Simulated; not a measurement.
Theory: DFT PBE, scalar-relativistic, plane waves, PAW, and for the lanthanide a 4f-in-core norm-conserving potential. All cells share a 690 eV cutoff and Γ-centred k meshes spaced at most about 0.3 Å⁻¹ (about 0.25 or finer for metals, 2π included). No spin polarisation.

These are static total energies at zero pressure.

Two forms of HoSbTe₃ were relaxed alike.

A.

```
CELL_PARAMETERS angstrom
6.50860 0.00000 0.00000
-3.25430 5.63661 0.00000
0.00000 0.00000 5.72911
ATOMIC_POSITIONS crystal
Ho 0.00000 0.00000 0.00000
Sb 0.00000 0.00000 0.50000
Te 0.50000 0.00000 0.50000
Te 0.00000 0.50000 0.50000
Te 0.50000 0.50000 0.50000
```

B.

```
CELL_PARAMETERS angstrom
4.15018 0.00000 0.00000
0.00000 4.15018 0.00000
0.00000 0.00000 9.80862
ATOMIC_POSITIONS crystal
Ho 0.00000 0.00000 0.50000
Sb 0.00000 0.00000 0.00000
Te 0.50000 0.50000 0.16250
Te 0.50000 0.50000 0.83750
Te 0.50000 0.50000 0.50000
```

Question: Which would you expect to be lower, and how large is the difference?

Answer: B is lower, by 0.37 eV/atom. A has space group P6/mmm (No. 191), 42.0 Å³/atom and no gap on its mesh; B has space group P4/mmm (No. 123), 33.8 Å³/atom and no gap. Counting Sb or Te atoms around Ho (for each partner element, those within 1.25 times its shortest distance or 1.15 times the sum of covalent radii, where it is the nearest in units of that sum or under 1.3), A has Ho 2 and B has Ho 4. The denser one is the lower, and pressure would at first widen the difference. In A, around Ho lie 2 Sb at 2.86 Å; around Sb lie 2 Ho at 2.86 Å and 6 Te at 3.25 Å; Te has 2 Sb at 3.25 Å and 4 Te at 3.25 Å. In B, around Ho lie 4 Te at 2.93 Å; Sb has 8 Te at 3.34 Å; around Te on a site of symmetry 4mm lie 2 Te at 3.19–3.31 Å and 4 Sb at 3.34 Å; 1 more site not described. Both come from invented guesses.

These runs have no spin–orbit coupling, which can matter for Sb and Te. Cells relaxed within their symmetry can be saddle points.

The lanthanide is trivalent by construction, without f bands, f moments or other valences.
